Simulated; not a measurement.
# Ga32O48 slab: single point and relaxing the atoms, part 2 of 2

Aim: for Ga32O48 slab, 3 runs in a chain (single point and relaxing the atoms).

DFT PBE, scalar-relativistic, plane waves, PAW, and further levels as typed in the inputs. The steps go on from the part before.

### Step 4. Single point: PBE, mesh 2×4×1

It takes the final geometry of step 3.

input.yaml reads:

```yaml
crystal:
  lattice:
    - [12.214, 0.0, 0.0]
    - [-1.3859888959, 5.630008738, 0.0]
    - [0.0, 0.0, 24.62985]
  atoms:
    - { symbol: Ga, position: [0.1272457539, 0.8227942206, 0.2939776985] }
    - { symbol: Ga, position: [0.8727542461, 0.1772057794, 0.2939776985] }
    - { symbol: Ga, position: [0.6507565105, 0.3215889176, 0.2947344581] }
    - { symbol: Ga, position: [0.3492434895, 0.6784110824, 0.2947344581] }
    - { symbol: O, position: [0.1667916147, 0.1240892593, 0.2795603291] }
    - { symbol: O, position: [0.8332083853, 0.8759107407, 0.2795603291] }
    - { symbol: O, position: [0.1947430092, 0.587005773, 0.2785896503] }
    - { symbol: O, position: [0.8052569908, 0.412994227, 0.2785896503] }
    - { symbol: O, position: [0.5042738686, 0.2543006746, 0.2790926185] }
    - { symbol: O, position: [0.4957261314, 0.7456993254, 0.2790926185] }
    - { symbol: Ga, position: [0.5820252641, 0.7910992578, 0.3399596973] }
    - { symbol: Ga, position: [0.4179747359, 0.2089007422, 0.3399596973] }
    - { symbol: Ga, position: [0.1563308418, 0.3098399113, 0.3400811433] }
    - { symbol: Ga, position: [0.8436691582, 0.6901600887, 0.3400811433] }
    - { symbol: O, position: [0.6712670527, 0.0978248591, 0.3483904047] }
    - { symbol: O, position: [0.3287329473, 0.9021751409, 0.3483904047] }
    - { symbol: O, position: [0.6734954185, 0.5722823792, 0.348032509] }
    - { symbol: O, position: [0.3265045815, 0.4277176208, 0.348032509] }
    - { symbol: O, position: [0.9916541416, 0.2647665973, 0.34203655] }
    - { symbol: O, position: [0.0083458584, 0.7352334027, 0.34203655] }
    - { symbol: Ga, position: [0.0853325039, 0.790960573, 0.4080234704] }
    - { symbol: Ga, position: [0.9146674961, 0.209039427, 0.4080234704] }
    - { symbol: Ga, position: [0.6610849405, 0.3129170664, 0.4100208668] }
    - { symbol: Ga, position: [0.3389150595, 0.6870829336, 0.4100208668] }
    - { symbol: O, position: [0.1555418151, 0.1083719401, 0.4051566121] }
    - { symbol: O, position: [0.8444581849, 0.8916280599, 0.4051566121] }
    - { symbol: O, position: [0.1711870334, 0.5622166163, 0.4058787074] }
    - { symbol: O, position: [0.8288129666, 0.4377833837, 0.4058787074] }
    - { symbol: O, position: [0.4987010821, 0.2543516169, 0.4056652506] }
    - { symbol: O, position: [0.5012989179, 0.7456483831, 0.4056652506] }
    - { symbol: Ga, position: [0.5899106569, 0.7935373646, 0.4668951177] }
    - { symbol: Ga, position: [0.4100893431, 0.2064626354, 0.4668951177] }
    - { symbol: Ga, position: [0.1586464937, 0.3114645998, 0.4673986638] }
    - { symbol: Ga, position: [0.8413535063, 0.6885354002, 0.4673986638] }
    - { symbol: O, position: [0.6670077413, 0.1069223638, 0.4704758006] }
    - { symbol: O, position: [0.3329922587, 0.8930776362, 0.4704758006] }
    - { symbol: O, position: [0.6745022857, 0.5637312944, 0.4688079053] }
    - { symbol: O, position: [0.3254977143, 0.4362687056, 0.4688079053] }
    - { symbol: O, position: [0.996947859, 0.2597154291, 0.4708133218] }
    - { symbol: O, position: [0.003052141, 0.7402845709, 0.4708133218] }
    - { symbol: Ga, position: [0.0899106937, 0.7935373919, 0.5331049551] }
    - { symbol: Ga, position: [0.9100893063, 0.2064626081, 0.5331049551] }
    - { symbol: Ga, position: [0.6586465042, 0.3114646337, 0.532601386] }
    - { symbol: Ga, position: [0.3413534958, 0.6885353663, 0.532601386] }
    - { symbol: O, position: [0.167007829, 0.1069223402, 0.529524143] }
    - { symbol: O, position: [0.832992171, 0.8930776598, 0.529524143] }
    - { symbol: O, position: [0.1745022677, 0.5637312585, 0.5311919689] }
    - { symbol: O, position: [0.8254977323, 0.4362687415, 0.5311919689] }
    - { symbol: O, position: [0.4969478472, 0.2597154315, 0.5291867061] }
    - { symbol: O, position: [0.5030521528, 0.7402845685, 0.5291867061] }
    - { symbol: Ga, position: [0.5853325466, 0.7909605509, 0.5919765989] }
    - { symbol: Ga, position: [0.4146674534, 0.2090394491, 0.5919765989] }
    - { symbol: Ga, position: [0.1610848758, 0.312916986, 0.5899791821] }
    - { symbol: Ga, position: [0.8389151242, 0.687083014, 0.5899791821] }
    - { symbol: O, position: [0.6555416974, 0.1083719391, 0.5948433692] }
    - { symbol: O, position: [0.3444583026, 0.8916280609, 0.5948433692] }
    - { symbol: O, position: [0.6711871256, 0.5622166919, 0.5941212017] }
    - { symbol: O, position: [0.3288128744, 0.4377833081, 0.5941212017] }
    - { symbol: O, position: [0.9987010693, 0.254351598, 0.5943347513] }
    - { symbol: O, position: [0.0012989307, 0.745648402, 0.5943347513] }
    - { symbol: Ga, position: [0.0820252199, 0.7910992207, 0.6600403833] }
    - { symbol: Ga, position: [0.9179747801, 0.2089007793, 0.6600403833] }
    - { symbol: Ga, position: [0.6563309107, 0.3098398572, 0.6599189521] }
    - { symbol: Ga, position: [0.3436690893, 0.6901601428, 0.6599189521] }
    - { symbol: O, position: [0.1712669822, 0.0978248098, 0.6516095708] }
    - { symbol: O, position: [0.8287330178, 0.9021751902, 0.6516095708] }
    - { symbol: O, position: [0.1734953527, 0.5722823494, 0.6519674021] }
    - { symbol: O, position: [0.8265046473, 0.4277176506, 0.6519674021] }
    - { symbol: O, position: [0.4916541559, 0.2647665143, 0.6579634422] }
    - { symbol: O, position: [0.5083458441, 0.7352334857, 0.6579634422] }
    - { symbol: Ga, position: [0.6272456154, 0.822793729, 0.706022375] }
    - { symbol: Ga, position: [0.3727543846, 0.177206271, 0.706022375] }
    - { symbol: Ga, position: [0.1507566429, 0.3215890718, 0.7052655405] }
    - { symbol: Ga, position: [0.8492433571, 0.6784109282, 0.7052655405] }
    - { symbol: O, position: [0.6667915867, 0.1240888024, 0.7204396788] }
    - { symbol: O, position: [0.3332084133, 0.8759111976, 0.7204396788] }
    - { symbol: O, position: [0.6947428491, 0.5870050326, 0.7214102384] }
    - { symbol: O, position: [0.3052571509, 0.4129949674, 0.7214102384] }
    - { symbol: O, position: [1.0042740161, 0.2543007544, 0.7209073793] }
    - { symbol: O, position: [-0.0042740161, 0.7456992456, 0.7209073793] }
scf:
  occupations: { method: gaussian, width: 0.02 }
output: {}
kpoints:
  mp_grid: { grid: [2, 4, 1] }
hamiltonian:
  xc: pbe
efield:
  axis: 3
  dipole_correction: true
```

Launch:

```
$ dft run input.yaml --threads 8 --pin off --max-ram 22528MiB --backend cpu --events-out ev --progress --plain --runs-dir out
```

The log of the run, shortened:

```text
Warning: RAYON_NUM_THREADS=8 ignored (pool sized by the plan → 8); use --threads N
[...]
Pseudopotentials: kind: paw
Pseudopotential: Ga, paw, valence charge 13, recommended cutoff 420 eV (normal), Ga.paw
Pseudopotential: O, paw, valence charge 6, recommended cutoff 420 eV (normal), O.paw
Functional definition: PBE
[...]
Crystal: 80 atoms, lattice volume = 1693.670 Å³
Basis set: ecut = 420 eV, 33145 PW (Γ)
Bands: 432, of which v1, the nominal top of the filled ones, is band 352 counted from 1 (351 counted from 0)
Symmetry: 2 space group operations
k-points: 6 of 8
[...]
SCF iter   1: F=—  HF=-148308.040967 eV  |F-HF|=—  |Δ(HF+E_count)|=         —  Δρ=2.22e-3  dr2=1.50e-1  ethr=1.77e-3  p=0.000 e·Å  D=1.05e-6 V/Å  ΔV_dip=-0.00 eV  dr2_dipole=2.76e-9  V_vac-E_F(+/−)=5.34/5.34 eV  ⟨swp⟩=6.0  Hψ=10159  notcnv=0  defer=354
[...]
SCF iter   9: F=-148308.059111 eV  HF=-148308.059111 eV  |F-HF|=3.04e-8  |Δ(HF+E_count)|=   1.84e-7  Δρ=1.96e-6  dr2=5.13e-8  ethr=1.42e-11  p=0.000 e·Å  D=2.96e-6 V/Å  ΔV_dip=-0.00 eV  dr2_dipole=3.15e-13  V_vac-E_F(+/−)=5.45/5.45 eV  ⟨swp⟩=15.2  Hψ=12068  notcnv=0
[...]
SCF converged after 9 iterations
Free energy (F): -148308.059111 eV
[...]
E sigma→0 (E₀):  -148308.059111 eV
Fermi energy:    2.111243 eV
Dipole field:    D = 0.000003 V/Å  (p = 0.000025 e·Å, saw-weighted, corrected)
Work function:   Φ+ = 5.4543 eV   Φ− = 5.4544 eV
Levels:          The Fermi level and band energies are counted from a zero that moves with the ramp; work functions are not
[...]
--- Band table (eV; the first three rows and the last of 6) ---
[...]
```

It took 77 s on 8 threads of AMD EPYC 7R13 (Zen 3), shared host; peak memory 12 GiB.

### Step 5. The runs side by side

This closing draws on all 2 parts.

| step | level | k mesh | energy above the lowest (eV) | gap on the mesh (eV) | time |
| --- | --- | --- | --- | --- | --- |
| 2 | PBE | 2×4×1 | 5.770 | 0.00 | 94 s |
| 3 | PBEsol | 1×3×1 | n/a | 1.36 | 2.7 min |
| 4 | PBE | 2×4×1 | 0.000 | 1.42 | 77 s |

Energies compare only among runs of one formula, size, charge, level and basis; each such set counts from its lowest member.

In words: Spin polarisation is off in the runs that give these values; a magnetic solution could lie lower.

These are semilocal Kohn-Sham gaps, which aren't the measured quantity. Such gaps usually fall short of the measured ones.
